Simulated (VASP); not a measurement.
Runs of VASP 6.6.1 on MgO2. Symmetry: I4/mcm, No. 140, tetragonal system. The conventional cell has a = 3.942 Å, b = 3.942 Å, c = 4.627 Å, α = 90.00°, β = 90.00°, γ = 90.00°. Mg (site symmetry 422) is surrounded by 8 O at 1.94 Å. O (site symmetry m2m) has 1 O at 1.39 Å as nearest neighbours. The cell was built by a generator and needn't be a form met in nature.

```tsv
task	cell	k mesh	cutoff (eV)	smearing	target pressure	gap on the mesh (eV)	pressure (GPa)	largest force (eV/Å)
relaxation of cell and atoms	relaxed to 130 GPa	8 × 8 × 8	600	gaussian 0.02 eV	130 GPa	3.92	130.0	-
relaxation of cell and atoms	relaxed to 130 GPa	6 × 6 × 6	600	gaussian 0.1 eV	130 GPa	(a)	130.1	-
single point	I4/mcm, 5.99 Å³/atom	6 × 6 × 6	520	gaussian 0.1 eV	-	4.02	130.1	0.21
single point	I4/mcm, 5.99 Å³/atom	8 × 8 × 8	520	gaussian 0.02 eV	-	3.99	130.1	0.21
```

Alike in all rows: level PBE; potentials or basis VASP PAW PBE potentials, release 64 (Mg, O); no spin polarisation.

Question: Fill in the values left out.

Answer: (a) 3.96.

Caveats: the cell is relaxed towards a set pressure, so the enthalpy falls and the energy may rise (some runs); the pressure on the cell as given is tens of GPa (some runs); the volume moved by over 15 % at a fixed basis, so the end points are rough (some runs).

A k mesh can miss the band edges.

Wall time of the runs with 6 atoms in the input: PBE single point (2 runs), 43 to 81 s each; PBE cell relaxation (2 runs), 5.4 to 7.8 min each. They ran on one MPI rank of Intel Xeon Platinum 8375C (Ice Lake). Launch command: `mpirun -np 1 vasp_std > vasp.out`. The times give a sense of scale, and aren't a controlled comparison. The hosts were shared, so the times are rough.
